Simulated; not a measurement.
Kick test of a cell of Si

The cell was found from a structure generator's guess, not taken from experiment.

Level of theory: DFT PBE, scalar-relativistic, plane waves, PAW. Cutoff 420 eV; k points 8×8×8 on the computed 8-atom cell (Γ-centred); Gaussian smearing, width 0.02 eV; no spin polarisation.

The cell below (8 atoms, space group I4_1/amd (No. 141)) is relaxed within its symmetry.

```yaml
crystal:
  lattice:
    - [-2.72862, 2.72862, 6.50710]
    - [2.72862, -2.72862, 6.50710]
    - [2.72862, 2.72862, -6.50710]
  atoms:
    - { symbol: Si, position: [0.43075, 0.21496, 0.21579] }
    - { symbol: Si, position: [0.96496, 0.24917, 0.28421] }
    - { symbol: Si, position: [0.96496, 0.68075, 0.71579] }
    - { symbol: Si, position: [0.31925, 0.03504, 0.28421] }
    - { symbol: Si, position: [0.75083, 0.03504, 0.71579] }
    - { symbol: Si, position: [0.99917, 0.21496, 0.78421] }
    - { symbol: Si, position: [0.78504, 0.00083, 0.21579] }
    - { symbol: Si, position: [0.78504, 0.56925, 0.78421] }
```

For the test it was strained at random (σ = 1.5 % a component), the atoms were moved at random (σ = 0.10 Å), and all was relaxed again on a coarse 4×4×4 mesh (in the run’s order of axes) with 0.10 eV smearing, with no symmetry imposed.

Problem. Does it come back?

Solution. It returns, within 1 meV/atom of the unmoved cell on that mesh and with the same symmetry when read at 0.1 Å (Fddd at 0.01 Å, so small strains and shifts remain). No instability shows in this cell; modes of other wave vectors, which need another repeat, aren't tested. Another cell of Si relaxed alike, in P6_3/mmc, lies 188 meV/atom lower, so this cell isn't the stable form at this level.

Wall-clock times, where recorded: PBE single point (8 atoms), 4 s; PBE cell relaxation (3 runs, 8 to 12 atoms), 70 s to 1.7 min each. They ran on one thread of Arm Neoverse V1. Launch command: `dft run input.yaml --threads 1 --pin off --max-ram 2560MiB --backend cpu --events-out ev --progress --plain --runs-dir out`. The times give a sense of scale, and aren't a controlled comparison. The hosts were shared, so the times are rough. The program was a development build.
